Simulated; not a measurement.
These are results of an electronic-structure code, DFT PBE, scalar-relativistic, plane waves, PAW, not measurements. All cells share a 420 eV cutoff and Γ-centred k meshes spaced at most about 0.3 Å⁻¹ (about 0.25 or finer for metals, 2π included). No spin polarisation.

These are static total energies at zero pressure.

Two forms of SiSn7 were relaxed alike.

A. Space group P-6m2 (No. 187), hexagonal, a = 6.720 Å, c = 5.390 Å. Si has 12 Sn at 3.26–3.36 Å; Sn on a site of symmetry mm2 is surrounded by 10 Sn at 3.32–3.40 Å and 2 Si at 3.36 Å; around Sn on a second site of symmetry mm2 lie 10 Sn at 3.19–3.53 Å and 2 Si at 3.26 Å; around Sn on a site of symmetry -6m2 lie 12 Sn at 3.33–3.36 Å.

B. Space group Im-3m (No. 229), cubic, a = 7.476 Å. Si has 8 Sn at 3.24 Å and 6 Sn at 3.74 Å; Sn on a site of symmetry 4/mmm has 8 Sn at 3.24 Å, 2 Si at 3.74 Å and 4 Sn at 3.74 Å; Sn on a site of symmetry -3m is surrounded by 2 Si at 3.24 Å, 6 Sn at 3.24 Å and 6 Sn at 3.74 Å.

Question: Which form is favoured at zero pressure, and by what margin per atom?

Answer: A is lower, by 17 meV/atom. A has Si and Sn ordered on hcp sites, space group P-6m2 (No. 187), 26.4 Å³/atom and no gap on its mesh; B has Si and Sn ordered on bcc sites, space group Im-3m (No. 229), 26.1 Å³/atom and no gap. Counting Sn atoms around Si (those within 1.25 times the shortest such distance or 1.15 times the sum of covalent radii, 1.27 where that leaves under three; a plus sign parts nearer from farther groups; the shortest distance is added where it exceeds 1.18 times the sum of covalent radii), A has Si 12 from 3.3 Å and B has Si 8+6 from 3.2 Å. Even the lower one lies +0.19 eV/atom against the reference forms of the elements (uncorrected), so neither is stable at this level. Both come from invented guesses. The lowest form computed isn't among them: it has Si and Sn ordered on diamond sites, space group P-43m (No. 215), 34.4 Å³/atom and lies 128 meV/atom below the best shown.

For metals, differences of a few meV/atom aren't resolved. Cells relaxed within their symmetry can be saddle points. Some candidate types were left out of the draw beforehand, so a known form may be missing.
